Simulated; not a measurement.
Tubes are rolled from the relaxed SiGe monolayer (P3m1, bond 2.32 Å, gap on the mesh 0.02 eV), with Si inside where it is buckled; atoms and period are relaxed, and energies count from the flat sheet.

All numbers below come from an electronic-structure code, DFT PBEsol, scalar-relativistic, plane waves, PAW.

Cutoff 420 eV, Gaussian smearing of 0.05 eV, energies at zero smearing, symmetry of each start kept, no spin polarisation.

```csv
start,atoms,k mesh,excess energy (meV/atom),period (Å),mean diameter (Å),gap on the mesh (eV),highest filled level or Fermi level under vacuum (eV)
"(6,0)",24,1×1×12,40.0,6.825,7.11,0.20,-
"(3,3)",12,1×1×20,51.6,3.847,6.52,0.71,4.79
```

A dash: not computed, or not clear enough to read.

Gaps under about 0.2 eV rest on few k points and may close between them.

Cost: 2 runs of about 37 core-minutes in all, on AMD EPYC 7R43 (Zen 3) (shared hosts).